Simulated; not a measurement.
Polymorphs of CuMo7

These are results of DFT PBE, scalar-relativistic, plane waves, PAW, not measurements. All cells share a 420 eV cutoff and Γ-centred k meshes spaced at most about 0.3 Å⁻¹ (about 0.25 or finer for metals, 2π included). No spin polarisation.

Energies over the elements count from the elements' standard structures at the same level, with no fitted energy shifts.

All energies are static (0 K, no zero-point motion). Only the structures computed here compete, so a lower one can exist.

Invented guesses were relaxed alike, and ends that match in structure were merged. ΔE counts from the first row. Coordination counts all near atoms (those within 1.25 times the shortest distance at each site; a plus sign parts nearer from farther groups; a slash parts the counts of unlike sites).

| # | reached from | type and space group | atoms | Å³/atom | coordination | ΔE (meV/atom) | gap on mesh (eV) |
| --- | --- | --- | --- | --- | --- | --- | --- |
| 1 | a cell proposed by chemical analogy | Cmmm (No. 65) | 8 | 15.4 | Cu 8+6, Mo 8+6 | 0 | 0.00 |
| 2 | a cell proposed by chemical analogy | P4/mmm (No. 123) | 8 | 15.3 | Cu 10+4, Mo 14/8+6 | 52 | 0.00 |
| 3 | a cell proposed by chemical analogy | Pm-3 (No. 200) | 8 | 15.5 | Cu 12, Mo 12/2+12 | 62 | 0.00 |
| 4 | a cell proposed by chemical analogy | Im-3m (No. 229) | 8 | 15.4 | Cu 8+6, Mo 8+6 | 82 | 0.00 |

The lowest: Space group Cmmm (No. 65), orthorhombic, a = 3.168 Å, b = 4.396 Å, c = 17.696 Å. Around Cu lie 4 Mo at 2.65 Å, 4 Cu at 2.71 Å, 4 Mo at 3.06 Å and 2 Cu at 3.17 Å; around Mo on a site of symmetry mm2 lie 8 Mo at 2.71–2.76 Å and 6 Mo at 3.15–3.17 Å; around Mo on a site of symmetry mmm lie 8 Mo at 2.71–2.76 Å and 6 Mo at 3.15–3.17 Å; around Mo on a second site of symmetry mm2 lie 2 Cu at 2.65 Å, 6 Mo at 2.71–2.72 Å, 2 Cu at 3.06 Å and 4 Mo at 3.12–3.17 Å; Mo on a third site of symmetry mm2 is surrounded by 8 Mo at 2.71–2.75 Å and 6 Mo at 3.12–3.17 Å. Its energy over the elements is +0.07 eV/atom. A positive value: parting into the elements would lower its energy. An observed structure of this formula, if there is one, may be missing.

```
Cu Mo
1.0
     1.58377   -2.19784    0.00000
     1.58377    2.19784    0.00000
     0.00000    0.00000   17.69580
Cu Mo
1 7
Direct
  0.00000 0.00000 0.00000
  0.50000 0.50000 0.37243
  0.00000 0.00000 0.50000
  0.50000 0.50000 0.62757
  0.50000 0.50000 0.87971
  0.50000 0.50000 0.12029
  0.00000 0.00000 0.75474
  0.00000 0.00000 0.24526
```

The second: Space group P4/mmm (No. 123), tetragonal, a = 3.187 Å, c = 12.089 Å. Around Cu lie 8 Mo at 2.66 Å, 2 Mo at 2.90 Å and 4 Cu at 3.19 Å; Mo on a site of symmetry 4mm has 4 Cu at 2.66 Å, 5 Mo at 2.70–2.83 Å and 5 Mo at 3.06–3.19 Å; Mo on a second site of symmetry 4mm is surrounded by 8 Mo at 2.70–2.75 Å, 1 Cu at 2.90 Å and 5 Mo at 3.15–3.19 Å; around Mo on a third site of symmetry 4mm lie 8 Mo at 2.75 Å and 6 Mo at 3.06–3.19 Å; 1 more site not described. Counting all near atoms, the first has Cu 8+6, Mo 8+6 and the second has Cu 10+4, Mo 14/8+6. Cells relaxed within their symmetry can be saddle points.

```cif
data_structure
_symmetry_space_group_name_H-M 'P 1'
_symmetry_Int_Tables_number 1
_cell_length_a 3.1868
_cell_length_b 3.1868
_cell_length_c 12.0889
_cell_angle_alpha 90.000
_cell_angle_beta 90.000
_cell_angle_gamma 90.000
_cell_volume 122.77
loop_
_atom_site_label
_atom_site_type_symbol
_atom_site_fract_x
_atom_site_fract_y
_atom_site_fract_z
_atom_site_occupancy
Cu1 Cu 0.00000 0.00000 0.00000 1
Mo1 Mo 0.50000 0.50000 0.88312 1
Mo2 Mo 0.50000 0.50000 0.11688 1
Mo3 Mo 0.00000 0.00000 0.23963 1
Mo4 Mo 0.50000 0.50000 0.37025 1
Mo5 Mo 0.00000 0.00000 0.50000 1
Mo6 Mo 0.50000 0.50000 0.62975 1
Mo7 Mo 0.00000 0.00000 0.76037 1
```

Some types were kept out of the candidates beforehand, so the set may lack a known form.
